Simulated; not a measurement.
**AgF: the cell at several levels of theory**

One table from this session's results is given with a row withheld; the runs are named, their logs left out.

Program: an electronic-structure code. PAW datasets, plane waves, zero pressure. The structure was generated, not taken from experiment, and needn't be the ground state; spin polarisation is off.

## Starting point

In-plane lattice: a = 2.991 Å, b = 2.991 Å, γ = 120.0°; thickness between the outer nuclei 0.40 Å. Near Ag stand 3 F at 1.77 Å; near F stand 3 Ag at 1.77 Å.

As a file:

```xyz
2
Lattice="2.9913 0.0000 0.0000 -1.4956 2.5905 0.0000 0.0000 0.0000 16.0000" Properties=species:S:1:pos:R:3 pbc="T T F"
Ag    0.0000    1.7270    8.0000
F     1.4956    0.8635    8.4000
```
Periodic in the plane only; c spans the vacuum.

Set-up of the first run:

The input, input.yaml:

```yaml
crystal:
  lattice:
    - [2.9912897632, 0.0, 0.0]
    - [-1.4956448816, 2.590532925, 0.0]
    - [0.0, 0.0, 16.0]
  atoms:
    - { symbol: Ag, position: [0.3333333333, 0.6666666667, 0.5] }
    - { symbol: F, position: [0.6666666667, 0.3333333333, 0.525] }
  periodic: [true, true, false]
kpoints:
  mp_grid: { grid: [12, 12, 1] }
hamiltonian:
  xc: pbe
scf:
  occupations: { method: fermi_dirac, width: 0.02 }
relax:
  f_tol: 0.005
  cell: {}
output:
  write_density: true
  write_potential: true
  elf: true
  volumetric_format: npy
```

Among the steps run: Relaxing with PBE; r2SCAN: cell and atoms; Relaxation with PBEsol; Relaxing with LDA; Relaxation with HSE06.

One of the session's tables, all rows but one given; the rest of the session is left out.

| level | a (Å) | area (Å²/atom) |
| --- | --- | --- |
| PBE | 3.931 | 6.690 |
| r2SCAN | ? | ? |
| PBEsol | 3.852 | 6.425 |
| LDA | 3.768 | 6.148 |
| HSE06 | 3.910 | 6.618 |

**Question.** Estimate the row for r2SCAN.

**Answer.** a (Å): 3.869; area (Å²/atom): 6.483. In the column «a (Å)» it lies between PBEsol (3.852) and HSE06 (3.910).

What this shows: From the start to the first minimum the area moved by +72.7 %. LDA gives the smallest cell and PBE the largest; they differ by 8.8 % in area, a mean of 4.3 % in length. The meshes differ: PBE 12×12×1, r2SCAN 12×12×1, PBEsol 12×12×1, LDA 12×12×1, HSE06 6×6×1.

To keep in mind: Warnings in the runs' records: band table not solved further, xc potential rough in thin density, structure snapped to symmetry, slab cell height set.

Wall time of the runs with 2 atoms in the input: LDA relaxation, 24 s; PBEsol relaxation, 26 s; r2SCAN relaxation, 30 s; HSE06 relaxation, 79 s; PBE relaxation, 1.8 min. They ran on one NVIDIA H100 GPU, with 2 threads of AMD EPYC 7R13 (Zen 3). The times give a sense of scale, and aren't a controlled comparison. The hosts were shared, so the times are rough. The program was a development build.
